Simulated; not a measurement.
The calculation used DFT PBE, scalar-relativistic, plane waves, PAW. Cutoff 420 eV, Γ-centred meshes of about 0.25 Å⁻¹ or finer for metals and 0.3 Å⁻¹ for insulators (2π included), Gaussian smearing. No spin polarisation.

Relaxed structures of Sc2AlN2, with energies over the first row. Coordination counts N atoms around Al and Sc (those within 1.25 times the shortest such distance or 1.15 times the sum of covalent radii; a plus sign parts nearer from farther groups; a slash parts the counts of unlike sites).

```tsv
#	form	sites	V (Å³/atom)	coordination	ΔE (meV/atom)
1	I4/mmm	Sc 4e; Al 2a; N 4e	12.5	Sc 5, Al 2	0
2	P3m1	Sc 1b, 1a; Al 1b; N 1a, 1c	12.7	Sc 3/3+3, Al 3	129
```

A further structure, relaxed alike:

```yaml
crystal:
  lattice:
    - [3.12880, 0.00000, 0.00000]
    - [-1.56440, 2.70962, 0.00000]
    - [0.00000, 0.00000, 7.42986]
  atoms:
    - { symbol: Sc, position: [0.00000, 0.00000, 0.99581] }
    - { symbol: Sc, position: [0.66667, 0.33333, 0.65640] }
    - { symbol: Al, position: [0.33333, 0.66667, 0.32319] }
    - { symbol: N, position: [0.66667, 0.33333, 0.19704] }
    - { symbol: N, position: [0.33333, 0.66667, 0.82756] }
```

**Question.** Place it among the others.

**Answer.** It falls between rows 1 and 2, 43 meV/atom above row 1, with space group P3m1 (No. 156) and 12.6 Å³/atom. Counting N atoms around Al and Sc, this cell has Sc 3/6, Al 3 and row 1 has Sc 5, Al 2. Sc on its first site is surrounded by 3 N at 2.20 Å, 3 N at 2.34 Å, 3 Al at 3.03 Å and 9 Sc at 3.10–3.13 Å; around Sc on its second site lie 3 N at 2.21 Å, 3 Al at 3.06 Å and 9 Sc at 3.10–3.13 Å; Al is surrounded by 3 N at 2.04 Å and 6 Sc at 3.03–3.06 Å; around N on its first site lie 3 Al at 2.04 Å and 3 Sc at 2.34 Å; 1 more site not described.

Trial moments fell under 0.15 μB along the way in I4/mmm and P3m1; another start might hold them. With atoms moved at random, row 1 came back. Row 2 and the further cell had no clear such test and can be saddle points.

Wall time of the runs, where recorded: PBE single point (6 runs, 5 atoms), 10 to 25 s each on one thread; PBE cell relaxation (3 runs, 5 atoms), 63 s to 1.7 min each on one thread; PBE phonon run, 3.9 min on 3 threads. They ran on Intel Xeon at 2.7 GHz. Launch command of the longest: `dft run input.yaml --threads 3 --pin off --max-ram 7680MiB --backend cpu --events-out ev --progress --plain --runs-dir out`. This isn't a like-for-like benchmark. The hosts were shared, so the times are rough. The program was a development build.
